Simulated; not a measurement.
An input:

```yaml
crystal:
  lattice:
    - [14.0, 0.0, 0.0]
    - [0.0, 14.4, 0.0]
    - [0.0, 0.0, 14.8]
  atoms:
    - { symbol: As, position: [0.5, 0.5, 0.5], spin: 1.0 }
  symmetry: { detect: false, time_reversal: true }
hamiltonian:
  xc: pbe
  pseudopotentials:
    kind: paw
    paw:
      As: "pseudopotentials/As.paw"
basis:
  ecutwfc: 420
  fft_grid_basis: typed
kpoints:
  mp_grid: { grid: [1, 1, 1], shift: [0, 0, 0] }
magnetization:
  spin_polarized: true
scf:
  occupations: { method: fermi_dirac, width: 0.01 }
```

and its output:

```
Engine: dft, x86_64-unknown-linux-gnu
Pseudopotentials: kind: paw
Pseudopotential: As, paw, valence charge 15, recommended cutoff 420 eV (normal) 
Functional definition: PBE
  parameter kappa = 0.804
  parameter beta = 0.06672455060314922
  exchange = pbe_x(kappa = kappa, mu = beta*pi^2/3)
  correlation = pbe_c(beta = beta)
Crystal: 1 atoms, lattice volume = 2983.680 Å³
Basis set: ecut = 420 eV, 58327 PW (Γ)
Bands: 12, of which v1, the nominal top of the filled ones, is band 8 counted from 1 (7 counted from 0)
Symmetry: 1 space group operations
k-points: 1
Non-local potential: As, projectors of the file, l = 0: 2, l = 1: 2, l = 2: 3, l = 3: 1
PAW form: soft (Blöchl's): semilocal exchange-correlation on the pseudo side does not see the compensation charge
PAW one-centre angular grid: As, 590 points (default); XC on 64 Gauss nodes
Initial density: superposition of atomic densities (neutral atoms: chi_scale 0, normalization atom)
Starting moments: Σ|m| = 1 μB on 1 of 1 site
Initial wavefunctions: pseudopotential atomic-orbital guess
Functional: x = pbe(κ = 0.804, μ = 0.2195149727645171), c = pbe(β = 0.06672455060314922)
iter 1 solved again at ethr=5.63e-6 eV; its pass at ethr=3.10e-3 eV (dr2=8.45e-4 eV) is discarded
SCF iter   1: F=—  HF=-4851.746246 eV  |F-HF|=—  |Δ(HF+E_count)|=         —  Δρ=7.82e-3 (↑7.82e-3 ↓7.77e-3)  dr2=8.67e-4  dr2_m=1.66e0  M=3.000 μB ∫|m|=3.014 μB  β_m=1.00  ethr=5.63e-6  ⟨swp⟩=5.0  Hψ=201  notcnv=0
spin=Collinear: Resta preconditioning applied to the charge; magnetization (m = ρ↑ − ρ↓) channel mixes plain (no charge-response kernel on spin).
SCF iter   2: F=—  HF=-4852.777455 eV  |F-HF|=—  |Δ(HF+E_count)|=    1.03e0  Δρ=3.92e-4 (↑3.92e-4 ↓2.63e-4)  dr2=9.33e-3  dr2_m=2.31e-3  M=3.000 μB ∫|m|=3.022 μB  β_m=1.00  ethr=5.63e-6  ⟨swp⟩=8.5  Hψ=93  notcnv=0
SCF iter   3: F=—  HF=-4852.976586 eV  |F-HF|=—  |Δ(HF+E_count)|=   1.99e-1  Δρ=2.91e-4 (↑2.91e-4 ↓1.13e-4)  dr2=1.36e-2  dr2_m=2.55e-4  M=3.000 μB ∫|m|=3.022 μB  β_m=1.00  ethr=5.63e-6  ⟨swp⟩=4.5  Hψ=66  notcnv=0  defer=2
SCF iter   4: F=—  HF=-4853.074959 eV  |F-HF|=—  |Δ(HF+E_count)|=   9.84e-2  Δρ=1.99e-4 (↑1.99e-4 ↓9.73e-5)  dr2=7.49e-3  dr2_m=9.26e-5  M=3.000 μB ∫|m|=3.023 μB  β_m=1.00  ethr=5.63e-6  ⟨swp⟩=4.0  Hψ=51  notcnv=0  defer=2
SCF iter   5: F=—  HF=-4853.121897 eV  |F-HF|=—  |Δ(HF+E_count)|=   4.69e-2  Δρ=1.22e-4 (↑1.22e-4 ↓6.61e-5)  dr2=3.05e-3  dr2_m=3.29e-5  M=3.000 μB ∫|m|=3.023 μB  β_m=1.00  ethr=5.63e-6  ⟨swp⟩=4.5  Hψ=48  notcnv=0  defer=2
SCF iter   6: F=—  HF=-4853.145409 eV  |F-HF|=—  |Δ(HF+E_count)|=   2.35e-2  Δρ=1.05e-4 (↑1.05e-4 ↓5.06e-5)  dr2=2.10e-3  dr2_m=2.68e-5  M=3.000 μB ∫|m|=3.023 μB  β_m=1.00  ethr=5.63e-6  ⟨swp⟩=2.5  Hψ=37  notcnv=0  defer=2
SCF iter   7: F=—  HF=-4853.156881 eV  |F-HF|=—  |Δ(HF+E_count)|=   1.15e-2  Δρ=2.54e-5 (↑2.54e-5 ↓2.42e-5)  dr2=1.84e-4  dr2_m=2.32e-6  M=3.000 μB ∫|m|=3.023 μB  β_m=1.00  ethr=5.63e-6  ⟨swp⟩=5.0  Hψ=44  notcnv=0  defer=2
SCF iter   8: F=—  HF=-4853.162766 eV  |F-HF|=—  |Δ(HF+E_count)|=   5.88e-3  Δρ=2.46e-5 (↑2.46e-5 ↓1.24e-5)  dr2=1.15e-4  dr2_m=1.37e-6  M=3.000 μB ∫|m|=3.023 μB  β_m=1.00  ethr=1.23e-6  ⟨swp⟩=3.0  Hψ=42  notcnv=0  defer=2
SCF iter   9: F=—  HF=-4853.165693 eV  |F-HF|=—  |Δ(HF+E_count)|=   2.93e-3  Δρ=6.44e-6 (↑6.44e-6 ↓2.60e-6)  dr2=1.83e-6  dr2_m=5.22e-7  M=3.000 μB ∫|m|=3.023 μB  β_m=1.00  ethr=7.70e-7  ⟨swp⟩=4.0  Hψ=43  notcnv=0  defer=2
SCF iter  10: F=—  HF=-4853.167122 eV  |F-HF|=—  |Δ(HF+E_count)|=   1.43e-3  Δρ=1.69e-6 (↑1.69e-6 ↓1.11e-6)  dr2=1.92e-8  dr2_m=4.32e-8  M=3.000 μB ∫|m|=3.023 μB  β_m=0.30  ethr=6.67e-10  ⟨swp⟩=1.0  Hψ=72  notcnv=0
Mixer restart at iter 10: flushing history
spin-set hold released at iteration 10 (site moments contracting): the magnetisation degrees of freedom join the quasi-Newton model from the next iteration; the mixer history was flushed
SCF iter  11: F=—  HF=-4853.167843 eV  |F-HF|=—  |Δ(HF+E_count)|=   7.21e-4  Δρ=2.48e-6 (↑2.48e-6 ↓1.34e-6)  dr2=1.52e-8  dr2_m=9.30e-8  M=3.000 μB ∫|m|=3.023 μB  β_m=0.65  ethr=1.28e-10  ⟨swp⟩=4.0  Hψ=64  notcnv=0
SCF iter  12: F=—  HF=-4853.168569 eV  |F-HF|=—  |Δ(HF+E_count)|=   7.26e-4  Δρ=1.45e-6 (↑1.45e-6 ↓8.23e-7)  dr2=4.95e-9  dr2_m=3.37e-8  M=3.000 μB ∫|m|=3.023 μB  β_m=0.82  ethr=1.02e-10  ⟨swp⟩=4.0  Hψ=64  notcnv=0
SCF iter  13: F=—  HF=-4853.168570 eV  |F-HF|=—  |Δ(HF+E_count)|=   9.76e-8  Δρ=3.92e-7 (↑3.92e-7 ↓2.17e-7)  dr2=2.17e-9  dr2_m=2.30e-9  M=3.000 μB ∫|m|=3.023 μB  β_m=0.91  ethr=3.30e-11  ⟨swp⟩=2.5  Hψ=51  notcnv=0
SCF iter  14: F=-4853.168570 eV  HF=-4853.168570 eV  |F-HF|=1.50e-8  |Δ(HF+E_count)|=   1.21e-8  Δρ=1.76e-7 (↑1.76e-7 ↓9.27e-8)  dr2=3.07e-9  dr2_m=7.78e-11  M=3.000 μB ∫|m|=3.023 μB  ethr=1.44e-11  ⟨swp⟩=3.0  Hψ=57  notcnv=0
SCF 1 converged in 14 iterations: F = -4853.168570 eV  dr2 = 3.07e-9
iteration 14: the least curvature of the free energy that was read at this close is 0.776 (0.981 in the run's own bands): not negative
SCF converged after 14 iterations
Magnetization: 3.0000 μB (9.0000 up, 6.0000 down)
Absolute magnetization: 3.0040 μB (∫|ρ↑−ρ↓|, with the PAW one-centre terms)
Spin contamination: 0.0006 ħ² per cell (⟨S²⟩ above its minimum at these occupations)
Per-site moments (μB) at R_I (Å): [(2.9999878482394795, 5.775)]
Free energy (F): -4853.168570 eV
Harris-Foulkes:  -4853.168570 eV  (|F-HF|=1.50e-8)
Internal energy: -4853.168570 eV  (E = F + TS)
E sigma→0 (E₀):  -4853.168570 eV
Fermi energy:    -4.653535 eV
--- Per-component energies (eV) ---
  E_band       = -446.581583
  E_kinetic    = 100.925609
  E_local      = -4071.101190  (includes V_loc(G=0)·N_el)
  E_nonlocal   = -671.603269
  E_hartree    = 2018.554201
  E_xc         = -77.305651
  E_vxc        = -76.376091  (∫ρ·V_xc dr)
  E_paw        = -1833.618473  (= ΣΔE_a)
  E_vpaw       = 234.460604  (= ΣTr[D̂ρ^β])
  E_aug_tail   = 0.000008  (compensation charges beyond the density's cutoff)
  E_ewald      = -319.019804
  E_smearing   = -0.000000  (= −TS)
  E_closure    = 0.000000  (closes the sum)
  Σ components = -4853.168570   (vs F -4853.168570, Δ=0.00e0)
--- Band table (eV) ---
  k-point 0 ↑: bands = ["-40.2570", "-40.2570", "-40.2570", "-40.2570", "-40.2570", "-15.0984", "-5.8085", "-5.8085", "-5.8085", "-0.5501", "0.3554", "0.4339"]
  k-point 0 ↓: bands = ["-39.9952", "-39.9952", "-39.9952", "-39.9952", "-39.9952", "-12.7968", "-3.4986", "-3.4986", "-3.4985", "0.0307", "0.6922", "0.7759"]
```

Timing: the run behind this needed 18 s on 2 threads (processor not recorded). The program was a development build.
